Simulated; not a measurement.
Method: DFT PBE, scalar-relativistic, plane waves, PAW. All cells share a 420 eV cutoff and Γ-centred k meshes spaced at most about 0.3 Å⁻¹ (about 0.25 or finer for metals, 2π included). No spin polarisation.

All energies are static (0 K, no zero-point motion).

Two forms of BeAu2S2 were relaxed alike.

A.

```xyz
5
Lattice="4.2204 0.0000 0.0000 0.0000 4.2204 0.0000 0.0000 0.0000 7.0694" Properties=species:S:1:pos:R:3 pbc="T T T"
Be    0.0000    0.0000    3.5347
S     0.0000    0.0000    5.4274
S     0.0000    0.0000    1.6420
Au    2.1102    0.0000    0.0000
Au    0.0000    2.1102    0.0000
```

B.

```xyz
5
Lattice="4.3206 0.0000 0.0000 0.0000 4.3206 0.0000 0.0000 0.0000 4.9097" Properties=species:S:1:pos:R:3 pbc="T T T"
Be    2.1603    2.1603    2.4549
S     0.0000    2.1603    2.4549
S     2.1603    0.0000    2.4549
Au    0.0000    2.1603    0.0000
Au    2.1603    0.0000    0.0000
```

**Question.** Which is lower in energy, and by how much?

**Answer.** B is lower, by 58 meV/atom. A has space group P4/mmm (No. 123), 25.2 Å³/atom and no gap on its mesh; B has space group P4/mmm (No. 123), 18.3 Å³/atom and no gap. Counting S atoms around Au and Be (those within 1.25 times the shortest such distance or 1.15 times the sum of covalent radii), A has Be 2, Au 4 and B has Be 4, Au 2. The denser one is the lower, and pressure would at first widen the difference. Even the lower one lies +0.14 eV/atom against the reference forms of the elements (uncorrected), so neither is stable at this level. In A, around Be lie 2 S at 1.89 Å; S has 1 Be at 1.89 Å and 4 Au at 2.67 Å; Au is surrounded by 4 S at 2.67 Å and 4 Au at 2.98 Å. In B, around Be lie 4 S at 2.16 Å; S has 2 Be at 2.16 Å and 2 Au at 2.45 Å; Au is surrounded by 2 S at 2.45 Å. Both come from invented guesses. The lowest form computed isn't among them: it has space group I4/mmm (No. 139), 21.8 Å³/atom and lies 121 meV/atom below the best shown.

These runs have no spin–orbit coupling, which can matter for Au. Cells relaxed within their symmetry can be saddle points. Some candidate types were left out of the draw beforehand, so a known form may be missing.
